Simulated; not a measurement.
input.yaml

```yaml
crystal:
  lattice:
    - [3.5996229545, 0.0, 0.0]
    - [-1.7998114772, 3.1173649227, 0.0]
    - [0.0, 0.0, 11.552437037]
  atoms:
    - { symbol: La, position: [0.0, 0.0, 1.0] }
    - { symbol: La, position: [0.0, 0.0, 0.5] }
    - { symbol: La, position: [0.3333333333, 0.6666666667, 0.75] }
    - { symbol: La, position: [0.6666666667, 0.3333333333, 0.25] }
hamiltonian:
  xc: lda
  pseudopotentials:
    kind: paw_fr
    paw:
      La: "pseudopotentials/La.paw"
basis:
  ecutwfc: 420
  fft_grid_basis: typed
kpoints:
  mp_grid: { grid: [10, 10, 3], shift: [0, 0, 0] }
magnetization:
  noncollinear: true
  spin_orbit: true
scf:
  occupations: { method: fermi_dirac, width: 0.1 }
```

and its output:

```
Warning: the record states the generating functional pbe (its physics header spells it `PBE`), which answers neither for hamiltonian.xc's functional nor for the lda family's — results may be inconsistent (PPs are generated against a specific XC)
Engine: dft, x86_64-unknown-linux-gnu
Pseudopotentials: kind: paw_fr
Pseudopotential: La, paw_fr, valence charge 11, recommended cutoff 420 eV (normal) 
Functional definition: SPW92
  exchange = slater_x
  correlation = pw_c
non-collinear run that drives no moment, with spin-orbit: no starting moment large enough to seed its density (crystal.atoms[].spin), no starting occupations that ask for one, no magnetisation constraint and no magnetic field, so the semilocal B_xc is pinned to zero
Crystal: 4 atoms, lattice volume = 129.634 Å³
Basis set: ecut = 420 eV, 2487 PW (Γ)
Bands: 54, of which v1, the nominal top of the filled ones, is band 44 counted from 1 (43 counted from 0)
Symmetry: 24 space group operations + 24 with time reversal
Magnetic group: BNS 194.264 (UNI 1494), of the structure as read, at distance tolerance 5.1e-5 Å
k-points: 28 of 300
Projection manifold: j_resolved (fully-relativistic pseudo-atomic orbitals)
Non-local potential: La, projectors of the file, l = 0: 3, l = 1: 4, l = 2: 4, l = 3: 6
PAW form: soft (Blöchl's): semilocal exchange-correlation on the pseudo side does not see the compensation charge
PAW frozen core: La, regenerated for the run's functional, and the local potential with it (the file was generated under x = pbe(κ = 0.804, μ = 0.2195149727645171), c = pbe(β = 0.06672455060314922))
PAW one-centre angular grid: La, 590 points (default); XC on 64 Gauss nodes
Initial density: superposition of atomic densities (chi_scale 0.1, normalization cell)
Initial wavefunctions: pseudopotential atomic-orbital guess
Functional: x = slater, c = lda
SCF iter   1: F=—  HF=-24325.533512 eV  |F-HF|=—  |Δ(HF+E_count)|=         —  Δρ=2.28e-2  dr2=8.14e-1  dr2_m=0.00e0 (ungated)  ethr=3.10e-3  |M|=0.00e0 ∫|m|=0.00e0 μB  |m|>n=0.0e0 m-floor=0.0e0 τ_xc=0.0e0  β_m=0.30  ⟨swp⟩=4.9  Hψ=4898  notcnv=0
spin=Noncollinear: Kerker preconditioning applied to the charge; magnetization (m_x, m_y, m_z) channels mix plain (no charge-response kernel on spin).
SCF iter   2: F=—  HF=-24325.367508 eV  |F-HF|=—  |Δ(HF+E_count)|=   1.66e-1  Δρ=1.63e-2  dr2=4.30e-1  dr2_m=0.00e0 (ungated)  ethr=1.85e-3  |M|=0.00e0 ∫|m|=0.00e0 μB  |m|>n=0.0e0 m-floor=0.0e0 τ_xc=0.0e0  β_m=0.65  ⟨swp⟩=3.0  Hψ=1023  notcnv=0
SCF iter   3: F=—  HF=-24325.178763 eV  |F-HF|=—  |Δ(HF+E_count)|=   1.89e-1  Δρ=2.15e-3  dr2=3.85e-3  dr2_m=0.00e0 (ungated)  ethr=9.78e-4  |M|=0.00e0 ∫|m|=0.00e0 μB  |m|>n=0.0e0 m-floor=0.0e0 τ_xc=0.0e0  β_m=0.82  ⟨swp⟩=6.1  Hψ=7503  notcnv=0  defer=2
automatic band count: the SCF goes on with 64 bands, as 54 were too few: the levels above may hold too much charge
SCF iter   4: F=—  HF=-24325.177620 eV  |F-HF|=—  |Δ(HF+E_count)|=   1.14e-3  Δρ=1.46e-3  dr2=2.90e-3  dr2_m=0.00e0 (ungated)  ethr=8.75e-6  |M|=0.00e0 ∫|m|=0.00e0 μB  |m|>n=0.0e0 m-floor=0.0e0 τ_xc=0.0e0  β_m=0.73  ⟨swp⟩=4.5  Hψ=2247  notcnv=0
SCF iter   5: F=—  HF=-24325.176683 eV  |F-HF|=—  |Δ(HF+E_count)|=   9.37e-4  Δρ=4.54e-4  dr2=2.51e-4  dr2_m=0.00e0 (ungated)  ethr=6.59e-6  |M|=0.00e0 ∫|m|=0.00e0 μB  |m|>n=0.0e0 m-floor=0.0e0 τ_xc=0.0e0  β_m=0.87  ⟨swp⟩=3.6  Hψ=1805  notcnv=0
SCF iter   6: F=—  HF=-24325.176615 eV  |F-HF|=—  |Δ(HF+E_count)|=   6.78e-5  Δρ=8.39e-5  dr2=1.08e-5  dr2_m=0.00e0 (ungated)  ethr=5.71e-7  |M|=0.00e0 ∫|m|=0.00e0 μB  |m|>n=0.0e0 m-floor=0.0e0 τ_xc=0.0e0  β_m=0.90  ⟨swp⟩=3.0  Hψ=1637  notcnv=0
SCF iter   7: F=—  HF=-24325.176640 eV  |F-HF|=—  |Δ(HF+E_count)|=   2.52e-5  Δρ=7.82e-6  dr2=1.36e-7  dr2_m=0.00e0 (ungated)  ethr=2.44e-8  |M|=0.00e0 ∫|m|=0.00e0 μB  |m|>n=0.0e0 m-floor=0.0e0 τ_xc=0.0e0  β_m=0.91  ⟨swp⟩=2.0  Hψ=1479  notcnv=0
SCF iter   8: F=-24325.176640 eV  HF=-24325.176640 eV  |F-HF|=2.07e-9  |Δ(HF+E_count)|=   2.94e-8  Δρ=1.78e-6  dr2=5.00e-9  dr2_m=0.00e0 (ungated)  ethr=2.27e-10  |M|=0.00e0 ∫|m|=0.00e0 μB  |m|>n=0.0e0 m-floor=0.0e0 τ_xc=0.0e0  ⟨swp⟩=3.0  Hψ=2100  notcnv=0
SCF 1 converged in 8 iterations: F = -24325.176640 eV  dr2 = 5.00e-9
SCF converged after 8 iterations
Magnetization: |M| = 0.0000 μB,  M = (+0.0000, +0.0000, +0.0000) μB
Absolute magnetization: 0.0000 μB (∫|m|)
  site 0: m = (+0.0000, +0.0000, +0.0000) μB, |m| = 0.0000 μB  (R = 1.47 Å)
  site 1: m = (+0.0000, +0.0000, +0.0000) μB, |m| = 0.0000 μB  (R = 1.47 Å)
  site 2: m = (+0.0000, +0.0000, +0.0000) μB, |m| = 0.0000 μB  (R = 1.47 Å)
  site 3: m = (+0.0000, +0.0000, +0.0000) μB, |m| = 0.0000 μB  (R = 1.47 Å)
Free energy (F): -24325.176640 eV
Harris-Foulkes:  -24325.176640 eV  (|F-HF|=2.07e-9)
Internal energy: -24324.972546 eV  (E = F + TS)
E sigma→0 (E₀):  -24325.074593 eV
Entropy (-TS):   -0.204094 eV (-51.023 meV/atom)
Fermi energy:    12.637541 eV
--- Per-component energies (eV) ---
  E_band       = -106.484346
  E_kinetic    = 782.009334
  E_local      = -1169.121877  (includes V_loc(G=0)·N_el)
  E_nonlocal   = 394.953600
  E_hartree    = 373.626883
  E_xc         = -556.985163
  E_vxc        = -594.350901  (∫ρ·V_xc dr)
  E_paw        = -20994.107270  (= ΣΔE_a)
  E_vpaw       = -267.228229  (= ΣTr[D̂ρ^β])
  E_aug_tail   = -0.000001  (compensation charges beyond the density's cutoff)
  E_ewald      = -3156.644133
  E_core_change = 1.296081  (= ΣΔE_core)
  E_smearing   = -0.204094  (= −TS)
  E_closure    = -0.000000  (closes the sum)
  Σ components = -24325.176640   (vs F -24325.176640, Δ=0.00e0)
```

A run of the calculation behind this (4 atoms in its input) took 13 s (wall time) on 4 threads (processor not recorded). The program was a development build.
